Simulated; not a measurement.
# Cr3Ga: reading a single point

```yaml
crystal:
  lattice:
    - [4.73066, 0.00000, 0.00000]
    - [0.00000, 4.73066, 0.00000]
    - [0.00000, 0.00000, 4.73066]
  atoms:
    - { symbol: Ga, position: [0.00000, 0.00000, 0.00000] }
    - { symbol: Ga, position: [0.50000, 0.50000, 0.50000] }
    - { symbol: Cr, position: [0.25000, 0.00000, 0.50000] }
    - { symbol: Cr, position: [0.50000, 0.75000, 0.00000] }
    - { symbol: Cr, position: [0.75000, 0.00000, 0.50000] }
    - { symbol: Cr, position: [0.50000, 0.25000, 0.00000] }
    - { symbol: Cr, position: [0.00000, 0.50000, 0.75000] }
    - { symbol: Cr, position: [0.00000, 0.50000, 0.25000] }
```

Level: PBE, no spin polarisation; 420 eV; 7×7×7 Γ-centred mesh; gaussian occupations (width 0.0227 eV); the program, fixed geometry.

**Question.** What does the stress say?

**Answer.** The pressure is -15.9 GPa (compression positive), so with the atoms held at these fractions the cell would first shrink.

**Question.** Describe some of the short contacts.

**Answer.** Cr–Cr at 2.37 Å: least valence density 0.45 e/Å³ and ELF 0.28 there. Ga–Cr at 2.64 Å: least valence density 0.27 e/Å³ and ELF 0.25 there. Both are smooth PAW fields, read partly inside the augmentation spheres.

**Question.** Which element gives electrons and which takes them?

**Answer.** Bader charges in e: Cr +0.17, Ga -0.52. In the mean Cr gives up most and Ga takes most.

**Question.** What is the formation energy?

**Answer.** 0.02 eV an atom against the elements' usual phases (free molecules for gases, crystals otherwise, with no correction for O₂ or N₂), too near zero to call. Relaxing would lower it.

**Question.** Is there a gap?

**Answer.** It is a metal, with about 6.3 states/eV a cell as the mean within 0.25 eV of the Fermi level, mostly Cr d (95 %).

Origin: a known structure type with other elements, at an estimated volume, so it need not be a known compound. Caveats: no spin polarisation, so a magnetic state may lie lower; atoms or cell far from equilibrium.

Time and hardware: the run behind this (8 atoms in its input) took 73 s of wall time on one thread (processor not recorded). The program was a development build.
